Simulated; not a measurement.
## Notes on NiSn

```xyz
8
Lattice="6.0281 3.4796 -0.0157 -2.0100 3.4808 -0.0069 -0.0056 -0.0132 5.0813" Properties=species:S:1:pos:R:3 pbc="T T T"
Ni   -0.0491    0.1092    0.1176
Ni    2.0061    3.4344    0.1386
Ni    5.6536    3.4867    2.6582
Sn    1.9022    3.4820    2.5833
Ni    0.0127    2.6468    1.3717
Sn    2.1513    5.8072    1.2662
Sn    1.9203    1.1037    3.9935
Sn    4.2718    4.5267    4.0196
```

Single point with revPBE, no spin polarisation. Cutoff 420 eV, PAW datasets, 3×5×4 (shifted by 0.5, 0.5, 0.5 steps) k mesh, fermi-dirac filling (width 0.1 eV).

**Question.** Metal or insulator?

**Answer.** It is a metal, with about 4.6 states/eV a cell as the mean within 0.25 eV of the Fermi level, mostly Ni d (62 %) and Sn p (24 %).

**Question.** What do density and ELF say about some of the short contacts?

**Answer.** Ni–Sn at 2.20 Å: least valence density 0.68 e/Å³ and ELF 0.32 there. Ni–Ni at 2.47 Å: least valence density 0.34 e/Å³ and ELF 0.29 there. Sn–Sn at 2.67 Å: least valence density 0.39 e/Å³ and ELF 0.47 there. These are pseudo-fields; inside the PAW spheres they differ from the all-electron ones.

**Question.** Where is the largest force?

**Answer.** The largest is on Sn8: 5.51 eV/Å, components (-3.72, 3.91, 1.14). It makes 152° with the line to a nearest neighbour, Ni3 at 2.20 Å, pointing away from it.

**Question.** Is the cell too large or too small?

**Answer.** The pressure is 14.6 GPa (compression positive), so with the atoms held at these fractions the cell would first expand; the forces are large, so a full relaxation may end otherwise. The principal stresses 10.5, 13.0, 20.4 GPa differ, so its shape would change too.

**Question.** What is the formation energy?

**Answer.** 0.40 eV an atom against the elements' usual phases (free molecules for gases, crystals otherwise, with no correction for O₂ or N₂), so at this geometry it isn't bound against them. Relaxing would lower it.

Origin: a cell with a point defect, so it need not be a known compound. Caveats: no spin polarisation, so a magnetic state may lie lower; the k mesh is coarse if the cell is a metal; atoms or cell far from equilibrium; forces of this functional can be a tenth off on these datasets.

Timing: the run behind this (8 atoms in its input) took 47 s on 2 threads (processor not recorded). Launch command: `dft run input.yaml --threads 2 --pin off --max-ram 2560MiB --backend cpu --events-out ev --progress --plain --runs-dir out`. The program was a development build.
